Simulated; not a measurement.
# InGaP2: how the settings move a single-point run

Aim: see which settings change the result for InGaP2, by how much, and at what cost. The cell is built on a prototype (ordering on zincblende) and needn't be the phase found in nature.

Program: an electronic-structure code. Level of theory: reference: DFT, HSE06, plane waves, PAW. These are calculated values, not measurements.

3 further runs of the same task are left out: 1 for a known fault of the program, 2 that didn't finish.

## (1) The starting structure

It takes space group R3m (No. 160, trigonal). The conventional cell has a = 4.015 Å, b = 4.015 Å, c = 19.755 Å, α = 90.00°, β = 90.00°, γ = 120.00°. Ga (site symmetry 3m) is surrounded by 4 P at 2.35 to 2.43 Å. Around In (site symmetry 3m) lie 4 P at 2.50 to 2.55 Å. P (site symmetry 3m) has 3 Ga at 2.43 Å and 1 In at 2.55 Å as nearest neighbours. Around P (site symmetry 3m) lie 1 Ga at 2.35 Å and 3 In at 2.50 Å.

Coordinates:

```cif
data_structure
_symmetry_space_group_name_H-M 'R3m:H'
_symmetry_Int_Tables_number 160
_cell_length_a 4.0148
_cell_length_b 4.0148
_cell_length_c 19.7548
_cell_angle_alpha 90.000
_cell_angle_beta 90.000
_cell_angle_gamma 120.000
_cell_volume 275.76
loop_
_atom_site_label
_atom_site_type_symbol
_atom_site_symmetry_multiplicity
_atom_site_Wyckoff_symbol
_atom_site_fract_x
_atom_site_fract_y
_atom_site_fract_z
_atom_site_occupancy
Ga1 Ga 3 a 0.00000 0.00000 0.00022 1
In1 In 3 a 0.33333 0.66667 0.16725 1
P1 P 3 a 0.33333 0.66667 0.29654 1
P2 P 3 a 0.00000 0.00000 0.11932 1
```

## (2) The reference run

input.yaml

```yaml
crystal:
  lattice:
    - [2.0074136418, 1.1589808065, 6.5849268861]
    - [-2.0074136418, 1.1589808065, 6.5849268861]
    - [0.0, -2.317961613, 6.5849268861]
  atoms:
    - { symbol: Ga, position: [0.9997784782, -0.0002215218, -0.0002215218] }
    - { symbol: In, position: [0.499419487, 0.499419487, 0.499419487] }
    - { symbol: P, position: [0.3701244854, 0.3701244854, 0.3701244854] }
    - { symbol: P, position: [0.8806775494, 0.8806775494, 0.8806775494] }
kpoints:
  mp_grid: { grid: [4, 4, 4] }
hamiltonian:
  xc: hse06
scf:
  occupations: { method: fixed }
  n_extra_bands: 5
output:
  forces: true
  stress: true
  eigenvalues: true
```

Launch:

```sh
dft run input.yaml --threads 4 --pin off --max-ram 3686MiB --backend cpu --events-out ev --progress --plain --runs-dir out
```

## (3) Changed: xc pbe

input.yaml, as its differences from that of step 2:

```diff
@@ -13,3 +13,3 @@
 hamiltonian:
-  xc: hse06
+  xc: pbe
 scf:
```

## (4) Variant: exchange pbe, correlation pbe, coeff 0.05, omega 0.1

input.yaml, as its differences from that of step 2:

```diff
@@ -13,3 +13,3 @@
 hamiltonian:
-  xc: hse06
+  xc: { exchange: pbe, correlation: pbe, exx: { coeff: 0.05, omega: 0.1 } }
 scf:
```

## (5) Variant: exchange pbe, correlation pbe, coeff 0.15, omega 0.1

input.yaml, as its differences from that of step 2:

```diff
@@ -13,3 +13,3 @@
 hamiltonian:
-  xc: hse06
+  xc: { exchange: pbe, correlation: pbe, exx: { coeff: 0.15, omega: 0.1 } }
 scf:
```

## (6) Changing settings: ecutwfc 350

input.yaml, as its differences from that of step 2:

```diff
@@ -21 +21,3 @@
   eigenvalues: true
+basis:
+  ecutwfc: 350
```

Before running it: what results should come out? Wanted: for each run, ending; energy change; pressure; gap; force.

**Answer**, as computed:

| run | ending | energy change | pressure (GPa) | gap (eV) | force (eV/Å) | cycles | time |
| --- | --- | --- | --- | --- | --- | --- | --- |
| reference | converged | 0 | 0.2 | 1.52 | 0.06 | 17 | 20 s |
| 1: xc pbe | converged | not comparable | 2.1 | 0.68 | 0.04 | 7 | 0.82 s |
| 2: exchange pbe, correlation pbe, coeff 0.05, omega 0.1 | converged | not comparable | 1.7 | 0.89 | 0.04 | 13 | 18 s |
| 3: exchange pbe, correlation pbe, coeff 0.15, omega 0.1 | converged | not comparable | 0.8 | 1.34 | 0.03 | 16 | 19 s |
| 4: ecutwfc 350 | converged | +5.4 meV/atom | 0.3 | 1.52 | 0.06 | 17 | 14 s |

Residual by cycle in the longest SCF loop of each run; runs are numbered as in the table. The quantity is the density residual dr2, in eV.

| cycle | reference | run 1 | run 2 | run 3 | run 4 |
| --- | --- | --- | --- | --- | --- |
| 1 | 0.0364 | 0.00378 | 0.00201 | 0.0151 | 0.0362 |
| 2 | 0.00429 | 7.6e-4 | 1.7e-4 | 0.00162 | 0.00424 |
| 3 | 0.00232 | 1.6e-4 | 6.3e-5 | 7.9e-4 | 0.00218 |
| 4 | 2.4e-4 | 2.2e-5 | 9.6e-6 | 1.2e-4 | 3.4e-4 |
| 5 | 1.3e-4 | 3.4e-6 | 4.3e-7 | 9.0e-5 | 1.2e-4 |
| 6 | 6.7e-5 | 5.0e-7 | 5.6e-8 | 3.7e-6 | 1.5e-5 |
| 7 | 4.2e-6 | 3.1e-8 | - | 2.8e-6 | 1.4e-6 |
| 8 | - | - | - | 6.5e-8 | - |

What this shows: «ecutwfc 350» moves the energy by +5.4 meV/atom. Run 4 ran under the cutoff that the potentials recommend, as the log warns, so basis error is mixed into its values.

Timing: 5 timed runs behind this (inputs of 4 atoms) took 0.82 to 20 s of wall time each (median 18 s), on 4 threads (processor not recorded). Of these: HSE06 single point, 20 s. The program was a development build.
